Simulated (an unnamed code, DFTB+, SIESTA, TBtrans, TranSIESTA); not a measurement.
# Transport through C5 chain between two Ag chains (relaxed at zero bias, lead layers held), part 3 of 6

Aim: how much does the transmission of C5 chain between two Ag chains (relaxed at zero bias, lead layers held) hang on the level of theory? The current runs along the third cell vector; the first and last atoms are layers of the leads.

SIESTA 5.4.2, the unnamed code, TranSIESTA 5.4.2, TBtrans 5.4.2 and DFTB+ 25.1 with libNEGF; PBE, numerical atomic orbitals (DZP), PseudoDojo norm-conserving files converted to PSML; other levels are named step by step (the session's first sound run).

So far, transmission at the Fermi level: step 3 (the same cell by plane waves) 1.4e-4.

**5. Self-consistent junction, 0 V, case PBE, DZP**

This step: PBE, numerical atomic orbitals (DZP), PseudoDojo norm-conserving files converted to PSML; open system by non-equilibrium Green functions (TranSIESTA 5.4.2).

System of this step: C5 chain between two Ag chains as built, then relaxed. The cell holds 15 atoms: 10 Ag and 5 C. Cell: a = 9.000 Å, b = 9.000 Å, c = 32.908 Å, α = 90.0°, β = 90.0°, γ = 90.0°. Regions: left electrode layer, 3 atoms (3 Ag); scattering region, 9 atoms (4 Ag and 5 C); right electrode layer, 3 atoms (3 Ag). Vacuum lies along a and b. The structure's axis is c.

Now the junction itself. A periodic cycle gives a start, then the density is found from Green functions with open boundaries, summed on a complex contour that starts below the deepest valence shell.

File DEV.fdf:

```
SystemLabel DEV
NumberOfAtoms 15
NumberOfSpecies 2
%block ChemicalSpeciesLabel
  1 47 Ag
  2 6 C
%endblock ChemicalSpeciesLabel
LatticeConstant 1.0 Ang
%block LatticeVectors
  9.000000 0.000000 0.000000
  0.000000 9.000000 0.000000
  0.000000 0.000000 32.908400
%endblock LatticeVectors
AtomicCoordinatesFormat Ang
%block AtomicCoordinatesAndAtomicSpecies
  4.500000 4.500000 1.330000 1
  4.500000 4.500000 3.990000 1
  4.500000 4.500000 6.650000 1
  4.500000 4.500000 9.226669 1
  4.500000 4.500000 11.822571 1
  4.500000 4.500000 13.823059 2
  4.500000 4.500000 15.121265 2
  4.500000 4.500000 16.442230 2
  4.500000 4.500000 17.763118 2
  4.500000 4.500000 19.061450 2
  4.500000 4.500000 21.064308 1
  4.500000 4.500000 23.668923 1
  4.500000 4.500000 26.258400 1
  4.500000 4.500000 28.918400 1
  4.500000 4.500000 31.578400 1
%endblock AtomicCoordinatesAndAtomicSpecies
XC.Functional GGA
XC.Authors PBE
PAO.BasisSize DZP
PAO.EnergyShift 0.01 Ry
PAO.SplitNorm 0.15
Mesh.Cutoff 300 Ry
ElectronicTemperature 300 K
Spin non-polarized
MaxSCFIterations 200
SCF.MustConverge true
SCF.DM.Tolerance 0.002
SCF.H.Tolerance 0.03 eV
TS.SCF.DM.Tolerance 0.0001
TS.SCF.H.Tolerance 2.205e-04 Ry
SCF.Mixer.Method Pulay
SCF.Mixer.Weight 0.1
SCF.Mixer.History 10
WriteMullikenPop 1
%block kgrid.MonkhorstPack
  1 0 0 0.0
  0 1 0 0.0
  0 0 5 0.0
%endblock kgrid.MonkhorstPack
%block TS.Elecs
  Left
  Right
%endblock TS.Elecs
%block TS.Elec.Left
  HS ELEC.TSHS
  chemical-potential Left
  semi-inf-direction -A3
  electrode-position 1
  bulk true
  Eta 0.0001 eV
  Out-of-core true
  tbt.Out-of-core false
%endblock TS.Elec.Left
%block TS.Elec.Right
  HS ELEC.TSHS
  chemical-potential Right
  semi-inf-direction +A3
  electrode-position end -1
  bulk true
  Eta 0.0001 eV
  Out-of-core true
  tbt.Out-of-core false
%endblock TS.Elec.Right
%block TS.ChemPots
  Left
  Right
%endblock TS.ChemPots
%block TS.ChemPot.Left
  mu V/2
  contour.eq
    begin
      C-Left
      T-Left
    end
%endblock TS.ChemPot.Left
%block TS.Contour.C-Left
  part circle
  from -110.0 eV + V/2 to -10 kT + V/2
  points 40
  method g-legendre
%endblock TS.Contour.C-Left
%block TS.Contour.T-Left
  part tail
  from prev to inf
  points 10
  method g-fermi
%endblock TS.Contour.T-Left
%block TS.ChemPot.Right
  mu -V/2
  contour.eq
    begin
      C-Right
      T-Right
    end
%endblock TS.ChemPot.Right
%block TS.Contour.C-Right
  part circle
  from -110.0 eV - V/2 to -10 kT - V/2
  points 40
  method g-legendre
%endblock TS.Contour.C-Right
%block TS.Contour.T-Right
  part tail
  from prev to inf
  points 10
  method g-fermi
%endblock TS.Contour.T-Right
TS.Elecs.Neglect.Principal true
TS.Contours.Eq.Pole 2.5 eV
%block TS.Contours.nEq
  neq
%endblock TS.Contours.nEq
%block TS.Contour.nEq.neq
  part line
  from -|V|/2 - 5 kT to |V|/2 + 5 kT
  delta 0.02 eV
  method mid-rule
%endblock TS.Contour.nEq.neq
SaveElectrostaticPotential true
DM.UseSaveDM true
SolutionMethod transiesta
TS.Voltage 0 eV
TS.SCF.dQ.Converge false
TS.Contours.nEq.Eta 0.005 eV
```

On the command line:

```
> OMP_NUM_THREADS=1 mpirun -n 2 siesta DEV.fdf > dzp.scf0.out
```

The log of the run:

```text
[set-up: chosen lines alone; mixer, timer, moment and ruler lines and repeats of a warning are left out throughout]
                           *  WELCOME TO SIESTA  *
reinit: Reading from file DEV.fdf
reinit: System Label: DEV
Semicore shell(s) with  8 electrons included in the valence for Ag
# WARNING: This information might be incomplete!
siesta: System type = chain
initatomlists: Number of atoms, orbitals, and projectors:     15   255   220
redata: Spin configuration                          = none
redata: Mesh Cutoff                                 =   300.0000 Ry
redata: Max. number of SCF Iter                     =      200
Total number of electrons:   210.000000
siesta: k-grid: Number of k-points = 3
ts: Voltage                                         =    0.0000 Volts
ts: Electronic temperature                          =  300.000000 K
ts: Solution method                                 =    BTD
ts:           >> Electrodes <<
ts: >> Left
ts:   Semi-infinite direction for electrode         = negative wrt. E3
ts:   Chemical shift                                =    0.000000 eV
ts:   Electronic temperature                        =  300.000000 K
ts:   Bulk H, S in electrode region                 =    T
ts: >> Right
ts:   Semi-infinite direction for electrode         = positive wrt. E3
ts:   Chemical shift                                =    0.000000 eV
ts:   Electronic temperature                        =  300.000000 K
ts:   Bulk H, S in electrode region                 =    T
ts:            >> Residual contour <<
ts:    Number of poles                              =   16
ts:          >> Equilibrium contour <<
 Left principal cell is perfect!
 Right principal cell is perfect!
Attempting to read DM, EDM from TSDE file... Failed...
Attempting to read DM from file... Failed...
transiesta: Initialization run using siesta
InitMesh: MESH = 96 x 96 x 360 = 3317760
InitMesh: Mesh cutoff (required, used) =   300.000   314.456 Ry
[...]
iscf     Eharris(eV)        E_KS(eV)     FreeEng(eV)     dDmax    Ef(eV) dHmax(eV)
   scf:    1   -42394.515251   -42771.472998   -42771.553447  1.912172 -2.264456 59.259171
   scf:    2   -42717.270546   -42876.122806   -42876.172777  1.832281 -1.594041 66.125080
   scf:    3   -42968.095706   -42942.900637   -42942.900660  1.142287 -2.983383 25.645894
   scf:    4   -42946.131789   -42948.258027   -42948.258131  0.409606 -3.386196 19.179853
   scf:    5   -42923.329019   -42946.367846   -42946.441921  0.717902 -4.070916 18.181959
   scf:    6   -42935.145344   -42953.099265   -42953.099278  0.392742 -3.674807 13.482337
   scf:    7   -42953.349204   -42953.228478   -42953.228493  0.019808 -3.703850 13.294719
   scf:    8   -42958.958278   -42956.934339   -42957.003193  0.150607 -4.116726  4.320997
   scf:    9   -42939.730707   -42952.575416   -42952.657963  0.200367 -4.258751 13.765071
   scf:   10   -42955.449533   -42954.081654   -42954.173321  0.026377 -4.228587 11.448146
   scf:   11   -42947.339030   -42955.722662   -42955.766168  0.198596 -4.149579  8.257300
   scf:   12   -42950.623323   -42956.206762   -42956.305109  0.156900 -4.249681  6.972669
   scf:   13   -42955.897615   -42956.054661   -42956.152714  0.006953 -4.258705  7.379991
   scf:   14   -42949.686018   -42955.900231   -42955.948694  0.149484 -4.187221  7.858415
   scf:   15   -42957.582400   -42956.845665   -42956.914149  0.027787 -4.209386  5.023139
   scf:   16   -42957.575688   -42957.263102   -42957.342136  0.019699 -4.224034  3.023474
   scf:   17   -42957.538807   -42957.492978   -42957.582268  0.026376 -4.239906  0.386677
   scf:   18   -42957.472628   -42957.490668   -42957.582217  0.007988 -4.245384  0.385227
   scf:   19   -42957.476953   -42957.484421   -42957.576541  0.002288 -4.247263  0.599986
   scf:   20   -42957.495087   -42957.495870   -42957.586078  0.006674 -4.245777  0.079332
   scf:   21   -42957.492430   -42957.494813   -42957.585671  0.002322 -4.247157  0.144587
   scf:   22   -42957.496232   -42957.495827   -42957.586241  0.001481 -4.247144  0.006574
SCF Convergence by DM+H criterion
max |DM_out - DM_in|         :     0.0014808957
max |H_out - H_in|      (eV) :     0.0065742340
SCF cycle converged after 22 iterations
[...]
*  WELCOME TO TRANSIESTA  *
[...]
transiesta: Charge distribution, target =    210.00000
Total charge                  [Q]  :    210.00000
Device                        [D]  :     95.69473
Left                          [E1] :    56.60472
Left                 / device [C1] :     0.36965
Right                         [E2] :    56.60734
Right                / device [C2] :     0.36465
Other                         [O]  :      0.35890
Excess charge                [dQ]  :  2.84217E-13
ts-q:         D        E1        C1        E2        C2         dQ
ts-q:    96.107    56.605     0.357    56.607     0.359  0.394E+00
[...]
iscf     Eharris(eV)        E_KS(eV)     FreeEng(eV)     dDmax    Ef(eV) dHmax(eV)
[... further lines left out ...]
ts-q:    95.406    56.605     0.339    56.607     0.342 -0.342E+00
ts-scf:    9   -51347.312914   -51350.171093   -51350.171093  0.034666 -4.247144  4.371052
ts-q:    95.729    56.605     0.339    56.607     0.341 -0.204E-01
ts-scf:   10   -51353.629563   -51352.030702   -51352.030702  0.031071 -4.247144  0.890441
ts-q:    96.042    56.605     0.339    56.607     0.341  0.293E+00
ts-scf:   11   -51353.956574   -51353.250628   -51353.250628  0.029803 -4.247144  2.457851
ts-q:    95.930    56.605     0.339    56.607     0.341  0.182E+00
ts-scf:   12   -51352.525361   -51352.885836   -51352.885836  0.010515 -4.247144  1.277793
ts-q:    95.917    56.605     0.339    56.607     0.341  0.168E+00
ts-scf:   13   -51352.790938   -51352.836398   -51352.836398  0.001308 -4.247144  1.131600
ts-q:    95.802    56.605     0.339    56.607     0.341  0.532E-01
ts-scf:   14   -51351.884014   -51352.379923   -51352.379923  0.010990 -4.247144  0.101104
ts-q:    95.811    56.605     0.339    56.607     0.341  0.622E-01
ts-scf:   15   -51352.457914   -51352.419204   -51352.419204  0.000859 -4.247144  0.005022
ts-q:    95.802    56.605     0.339    56.607     0.341  0.529E-01
ts-scf:   16   -51352.339500   -51352.379441   -51352.379441  0.000892 -4.247144  0.105143
ts-q:    95.806    56.605     0.339    56.607     0.341  0.577E-01
ts-scf:   17   -51352.421397   -51352.400512   -51352.400512  0.000468 -4.247144  0.053074
ts-q:    95.808    56.605     0.339    56.607     0.341  0.594E-01
ts-scf:   18   -51352.414569   -51352.407568   -51352.407568  0.000171 -4.247144  0.035282
ts-q:    95.812    56.605     0.339    56.607     0.341  0.635E-01
ts-scf:   19   -51352.443146   -51352.425467   -51352.425467  0.000401 -4.247144  0.009681
ts-q:    95.812    56.605     0.339    56.607     0.341  0.628E-01
ts-scf:   20   -51352.418925   -51352.422182   -51352.422182  0.000074 -4.247144  0.001440
SCF Convergence by DM+H criterion
max |DM_out - DM_in|         :     0.0000736125
max |H_out - H_in|      (eV) :     0.0014401380
     Q(TS) - Q(dev)          :     0.0627696415
SCF cycle converged after 20 iterations
[...]
siesta: E_KS(eV) =           -42958.4184
[...]
Max    1.130995    constrained
[...]
Max    1.130995    constrained
[...]
transiesta: Charge distribution, target =    210.00000
Total charge                  [Q]  :    210.06277
Device                        [D]  :     95.81151
Left                          [E1] :    56.60472
Left                 / device [C1] :     0.33895
Right                         [E2] :    56.60734
Right                / device [C2] :     0.34135
Other                         [O]  :      0.35890
Excess charge                [dQ]  :  6.27696E-02
[...]
siesta: Final energy (eV):
siesta:  Band Struct. =   -6323.190937
siesta:       Kinetic =   15045.251261
siesta:       Hartree =   33817.827478
siesta:         Edftu =       0.000000
siesta:       Eso     =       0.000000
siesta:    Ext. field =       0.000000
siesta:         Exch. =   -6226.461693
siesta:         Corr. =    -358.471950
siesta:     Bulk bias =       0.000000
siesta:   Exch.-corr. =   -6584.933643
siesta:  Ion-electron =  -83424.314359
siesta:       Ion-ion =   -1812.249099
siesta:       Ekinion =       0.000000
siesta: D3 dispersion =       0.000000
siesta:         Total =  -42958.418362
ts:         E-dN  =       0.000000
ts:     Band Stru =   -2697.608981
ts:       Kinetic =    6325.501243
ts:      Ion-elec =  -83098.568162
ts:         Total =  -51352.422182
siesta:         Fermi =      -4.247144
siesta: Atomic forces (eV/Ang):
siesta:      1    0.000000   -0.000000   -0.031170
siesta:      2   -0.000000   -0.000000    0.087674
siesta:      3   -0.000000    0.000000    0.706565
siesta:      4    0.000000   -0.000000   -1.130995
siesta:      5   -0.000000   -0.000000   -0.021097
siesta:      6    0.000000   -0.000000   -0.043500
siesta:      7    0.000000    0.000000    0.052059
siesta:      8   -0.000000    0.000000   -0.006157
siesta:      9   -0.000000    0.000000   -0.027148
siesta:     10    0.000000    0.000000    0.048513
siesta:     11    0.000000    0.000000    0.037748
siesta:     12    0.000000   -0.000000    1.013656
siesta:     13    0.000000    0.000000   -0.635571
siesta:     14    0.000000    0.000000   -0.084702
siesta:     15   -0.000000   -0.000000    0.029777
siesta: ----------------------------------------
siesta:    Tot    0.000000   -0.000000   -0.004347
[...]
WARNING: BASIS_ENTHALPY and BASIS_HARRIS_ENTHALPY files are deprecated. They will be removed in future releases.
[...]
Mulliken Atomic Populations:
Atom #   charge [q] valence [e]  Species
     1     0.007594   18.992406  Ag
     2    -0.018709   19.018709  Ag
     3     0.057464   18.942536  Ag
     4    -0.089832   19.089832  Ag
     5     0.094302   18.905698  Ag
     6    -0.108677    4.108677  C
     7     0.013803    3.986197  C
     8     0.023729    3.976271  C
     9     0.014200    3.985800  C
    10    -0.109369    4.109369  C
    11     0.098852   18.901148  Ag
    12    -0.088666   19.088666  Ag
    13     0.054070   18.945930  Ag
    14    -0.018758   19.018758  Ag
    15     0.007228   18.992772  Ag
--------------------
 Total    -0.062770
[...]
dhscf: Vacuum level (max, mean) =    0.264337    0.132779 eV
[...]
Job completed
Job completed
```

Numbers from this step:

```
orbitals                         : 255
excess charge of the open region : 0.0628 e
```

The open region is not held to a fixed charge; it ends 0.063 electron over neutrality, which can shift levels.

(Continued in part 4 of 6.)

[Logs are printed without paths, hosts, clocks, repeated set-up lines and the standing remarks that a program may print on its own settings, such as how far it seeks lower states.]

[Hosts, paths, dates, database ids (printed as entryN), source tags and the programs' standing remarks are cut or masked in the printed files.]

[The hand estimate by Mott's formula is printed only where it lies within 25 % of the full integral.]
